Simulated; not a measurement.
# InF3: a short molecular-dynamics run

Aim: set InF3 (a partly substituted structure, 8 atoms, not relaxed) in motion for 60 steps of 1 fs at constant energy, with velocities drawn for 2000 K, and see how temperature, energy and positions respond.

Method: DFT LDA, plane waves, PAW, scalar-relativistic, no spin polarisation.

The cell holds 8 atoms (F6In2): a = 5.437 Å, b = 5.447 Å, c = 5.633 Å, α = 61.37°, β = 118.87°, γ = 120.02°.

Structure file:

```
CELL_PARAMETERS angstrom
5.43740 -0.00393 0.00044
-2.72210 4.71859 -0.01375
-2.71945 1.56067 4.67998
ATOMIC_POSITIONS crystal
In 0.02008 0.99647 0.97841
In 0.51001 0.50792 0.47153
F 0.20132 0.71356 0.25424
F 0.35817 0.24283 0.23803
F 0.76387 0.85192 0.26349
F 0.86421 0.39113 0.72681
F 0.59828 0.71366 0.77000
F 0.28239 0.17803 0.74965
```

The structure above is the start of the run; the results belong to its end.

| quantity | value |
| --- | --- |
| length | 60 steps of 1 fs |
| temperature, first and last step | 2000 and 1839 K |
| temperature, second half | mean 1368 K, from 997 to 1839 K |
| potential energy, second half | +72 meV/atom from the start |
| largest change of the total energy | 0.22 meV/atom |
| mean square displacement, second half | F 0.241, In 0.007 Å² |

In words: The temperature starts at 2000 K and averages 1368 K in the second half, where it ranges from 997 to 1839 K. The total energy strays from its start by at most 0.22 meV/atom, 0.1 % of the mean kinetic energy, which is good for a step of 1 fs. The farthest move is 0.78 Å against a mean nearest distance of 1.9 Å: a large displacement, and the run is too short to tell whether atoms leave their places. Settings off the usual here: hamiltonian.xc, basis.ecutwfc, accuracy. Averages from a run of 60 fs with 8 atoms are rough. The k-mesh is coarse.

Which input would start the first run of this session?

One input that does so (others would too):

Input file input.yaml:

```yaml
crystal:
  lattice:
    - [5.437396, -0.00393, 0.000436]
    - [-2.722101, 4.71859, -0.013752]
    - [-2.719455, 1.560672, 4.679979]
  atoms:
    - { symbol: In, position: [0.020082, 0.996466, 0.978407] }
    - { symbol: In, position: [0.510013, 0.50792, 0.471529] }
    - { symbol: F, position: [0.20132, 0.713564, 0.254236] }
    - { symbol: F, position: [0.358174, 0.242829, 0.238035] }
    - { symbol: F, position: [0.763874, 0.851921, 0.263489] }
    - { symbol: F, position: [0.864209, 0.391134, 0.726814] }
    - { symbol: F, position: [0.598281, 0.713664, 0.770004] }
    - { symbol: F, position: [0.282387, 0.178033, 0.749652] }
kpoints:
  mp_grid: { grid: [3, 3, 3] }
magnetization:
  spin_polarized: false
scf:
  occupations: { method: fermi_dirac, width: 0.05 }
hamiltonian:
  pseudopotentials: { kind: paw }
  xc: lda
basis:
  ecutwfc: "33.1 Ry"
md:
  timestep: 1.0
  n_steps: 60
  ensemble: nve
  temperature: 2000.0
  initial_velocities: maxwell_boltzmann
  seed: 697039
accuracy: medium
```

Command:

```console
$ dft run input.yaml --threads 2 --pin off --max-ram 2560MiB --backend cpu --events-out ev --progress --plain --runs-dir out
```

Timing: the run behind this (8 atoms in its input) needed 61 s of wall time on 2 threads of Intel Xeon 6975P-C (Granite Rapids). The host was shared, and the program was a development build.
